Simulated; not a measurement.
**CdF: convergence with smearing width**

Crystal: CdF.

```
Cd F
1.0
     0.00000    2.53120    2.53120
     2.53120    0.00000    2.53120
     2.53120    2.53120    0.00000
Cd F
1 1
Direct
  0.00027 0.00108 0.00094
  0.49085 0.49756 0.51831
```

The cell was built by a generator and needn't be a form met in nature.

The cell isn't the ideal one: atoms moved at random, drawn with an rms of 0.05 Å.

| Item | Value |
| --- | --- |
| Program | unnamed code |
| Task | convergence study |
| Functional | PBE |
| Potentials or basis | built-in PAW |
| Cutoff | 420 eV (not typed: the program's choice for these potentials) |
| k mesh | 7 × 7 × 7 |
| Occupations | fermi-dirac, width 0.3 eV |
| Spin | no spin polarisation |

These are the settings of the first run; the series varies smearing width, with any setting tied to it.

Hardware: 2 threads of Arm Neoverse V2 (shared host).

Q: The values tried are 0.3 eV, 0.2 eV, 0.15 eV, 0.1 eV, 0.05 eV, 0.025 eV, 0.01 eV, 0.005 eV, loosest first. From which on does the energy stay within 1 meV/atom of the tightest run that finished?

A: From 0.1 eV on.

| smearing width | energy less the tightest run, at zero smearing (meV/atom) | pressure (GPa) | largest force (eV/Å) | SCF cycles | CPU time (s) | peak memory (GiB) |
| --- | --- | --- | --- | --- | --- | --- |
| 0.3 eV | 6.26 | 4.93 | 0.035 | 6 | 5.2 | 0.37 |
| 0.2 eV | 3.55 | 4.59 | 0.034 | 6 | 5.2 | 0.37 |
| 0.15 eV | 1.38 | 4.44 | 0.034 | 6 | 5 | 0.37 |
| 0.1 eV | -0.30 | 4.33 | 0.033 | 6 | 5 | 0.37 |
| 0.05 eV | -0.34 | 4.30 | 0.033 | 6 | 5 | 0.37 |
| 0.025 eV | -0.12 | 4.27 | 0.033 | 6 | 5.2 | 0.37 |
| 0.01 eV | -0.02 | 4.23 | 0.033 | 6 | 5.2 | 0.37 |
| 0.005 eV | 0.00 | 4.22 | 0.033 | 6 | 5.3 | 0.37 |

Against the tightest run, the pressure stays within 0.1 GPa from 0.05 eV on; the largest force stays within 0.005 eV/Å from 0.3 eV on. Narrower smearing needs a denser k mesh, so at a fixed mesh the narrowest width isn't the most accurate. The tightest run that finished is the yardstick and may itself not be fully converged.

Caveat, for the tightest run too: the pressure holds a Pulay correction of +0.4 GPa for the finite cutoff; an odd number of electrons without spin polarisation forces a metal; a magnetic or distorted state may lie lower.
